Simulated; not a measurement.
TiTe:

```
Ti Te
1.0
     0.00000    3.05007    3.05007
     3.05007    0.00000    3.05007
     3.05007    3.05007    0.00000
Ti Te
1 1
Cartesian
  3.0501 3.0501 3.0501
  0.0000 0.0000 0.0000
```

The cell comes from a database or a generator and needn't be the stable form of this composition.

```yaml
Program: an electronic-structure code
Task: relaxation of cell and atoms
Functional: RPBE
Potentials_or_basis: built-in PAW
Cutoff: "420 eV (not typed: the program's choice for these potentials)"
k_mesh: 8 × 8 × 8
Occupations: fermi-dirac, width 0.05 eV
Spin: no spin polarisation
```

At the start: volume 28.37 Å³/atom.

Q: How do energy, volume and symmetry change on relaxing?

A: It ends after 6 steps and the volume is 23.22 Å³/atom (-18.2 %); space group Fm-3m (No. 225, to 0.05 Å).

The path:
| step | energy change (eV) | largest force (eV/Å) | volume (Å³) |
| --- | --- | --- | --- |
| 1 | 0.0000 | 0.0000 | 56.75 |
| 2 | -0.3273 | 0.0000 | 48.85 |
| 3 | -0.3472 | 0.0000 | 45.36 |
| 4 | -0.3530 | 0.0000 | 46.49 |
| 5 | -0.3530 | 0.0000 | 46.44 |
| 6 | -0.3513 | 0.0000 | 46.44 |

Final structure:
```xyz
2
Lattice="0.0000 2.8529 2.8529 2.8529 0.0000 2.8529 2.8529 2.8529 0.0000" Properties=species:S:1:pos:R:3 pbc="T T T"
Ti    2.8529    2.8529    2.8529
Te    0.0000    0.0000    0.0000
```

Caveat: the volume moved by over 15 %; the plane-wave basis is chosen anew once the cell has moved, so the energies of steps on either side of that aren't comparable; the PAW data sets come from PBE, with cores solved anew for the run's functional, which leaves a small shift of forces and pressure.

Cost: the RPBE cell relaxation behind this (2 atoms in its input) took 6.3 s of wall time on 2 threads of AMD EPYC 7R43 (Zen 3), with a peak memory of 0.39 GiB. The command was `dft run input.yaml --threads 2 --pin off --max-ram 5632MiB --backend cpu --events-out ev --progress --plain --runs-dir out`. The host was shared with other jobs. The program was a development build.
